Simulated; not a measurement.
## CrAs: reading a single point

```yaml
crystal:
  lattice:
    - [0.00000, 2.78070, 2.78070]
    - [2.78070, 0.00000, 2.78070]
    - [2.78070, 2.78070, 0.00000]
  atoms:
    - { symbol: Cr, position: [0.00000, 0.00000, 0.00000] }
    - { symbol: As, position: [0.25000, 0.25000, 0.25000] }
```

Level: PBEsol, spin-orbit coupling; 420 eV; 7×7×7 Γ-centred mesh; fermi-dirac occupations (width 0.1 eV); the program, fixed geometry.

Magnetic state (reached from a saved solution, and it need not be the lowest): Cr1 along (0.28, -0.68, -0.67).

**Charges.** Bader charges in e: Cr +0.84, As -0.84. In the mean Cr gives up most and As takes most.
**Stress.** The pressure is -0.5 GPa (compression positive), so with the atoms held at these fractions the cell would first shrink.
**Moments.** Cr1 3.09 μB of spin moment in Bader basins; net size 2.95 μB a cell.
**Electronic structure.** It is a metal, with about 1.1 states/eV a cell as the mean within 0.25 eV of the Fermi level, mostly Cr d (65 %) and As p (24 %).
**Formation energy.** 0.40 eV an atom against the elements' usual phases (free molecules for gases, crystals otherwise, with no correction for O₂ or N₂), so at this geometry it isn't bound against them. Relaxing would lower it.

Origin: a known structure type with other elements, at an estimated volume, so it need not be a known compound. Caveats: the SCF threshold is loose for a stress.

Timing: the run behind this (2 atoms in its input) took 3 min on 2 threads (processor not recorded). The program was a development build.
